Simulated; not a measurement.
Method: DFT PBE, scalar-relativistic, plane waves, PAW. All cells share a 420 eV cutoff and Γ-centred k meshes spaced at most about 0.3 Å⁻¹ (about 0.25 or finer for metals, 2π included). No spin polarisation.

Temperature and zero-point effects are left out.

Question: Which of these relaxed structures of SnP₂ is the lowest in energy?
A.

```xyz
6
Lattice="-2.4617 3.9858 3.2101 2.4617 -3.9858 3.2101 2.4617 3.9858 -3.2101" Properties=species:S:1:pos:R:3 pbc="T T T"
Sn    2.4617    1.9929    0.7694
Sn    0.0000    1.9929    2.4407
P     0.0000    4.8502    1.4277
P     2.4617    3.1213   -1.7824
P     2.4617   -0.8645    1.7824
P     0.0000    0.8645    4.9925
```

B.

```xyz
3
Lattice="0.0000 3.2298 3.2298 3.2298 0.0000 3.2298 3.2298 3.2298 0.0000" Properties=species:S:1:pos:R:3 pbc="T T T"
Sn    0.0000    0.0000    0.0000
P     1.6149    1.6149    1.6149
P     4.8447    4.8447    4.8447
```

C.

```xyz
6
Lattice="-1.5761 1.5761 13.6320 1.5761 -1.5761 13.6320 1.5761 1.5761 -13.6320" Properties=species:S:1:pos:R:3 pbc="T T T"
Sn    0.0000    0.0000    0.0000
Sn    0.0000    1.5761    6.8160
P     0.0000    0.0000    4.1362
P     0.0000    1.5761   10.9522
P     0.0000    1.5761    2.6797
P     0.0000    0.0000   23.1277
```

D.

```xyz
3
Lattice="2.0583 1.1883 4.8390 -2.0583 1.1883 4.8390 0.0000 -2.3767 4.8390" Properties=species:S:1:pos:R:3 pbc="T T T"
Sn    0.0000    0.0000    0.0000
P     0.0000    0.0000    6.1981
P     0.0000    0.0000    8.3190
```

Answer: D. The next of these, C, lies 162 meV/atom higher. Forms: D R-3m; C I4_1/amd; A Imma; B fluorite type, Fm-3m. Counting P atoms around Sn (those within 1.25 times the shortest such distance or 1.15 times the sum of covalent radii; a plus sign parts nearer from farther groups; the shortest distance is added where it exceeds 1.18 times the sum of covalent radii): D has Sn 6; C has Sn 4 from 3.1 Å; A has Sn 4+4; B has Sn 8. D holds P–P pairs (shortest 2.12 Å); C holds P–P chains (shortest 2.15 Å); A holds P–P pairs (shortest 2.26 Å) (bonds between like non-metal atoms; other contacts aren't counted). All come from invented guesses. The lowest form computed isn't among them: it has the marcasite type, space group Pnnm (No. 58), 22.4 Å³/atom and lies 79 meV/atom below the best shown. Even the lowest of the cells shown lies +0.10 eV/atom against the elements.

For metals, differences of a few meV/atom aren't resolved. Cells relaxed within their symmetry can be saddle points. Some types were kept out of the candidates beforehand, so the set may lack a known form.
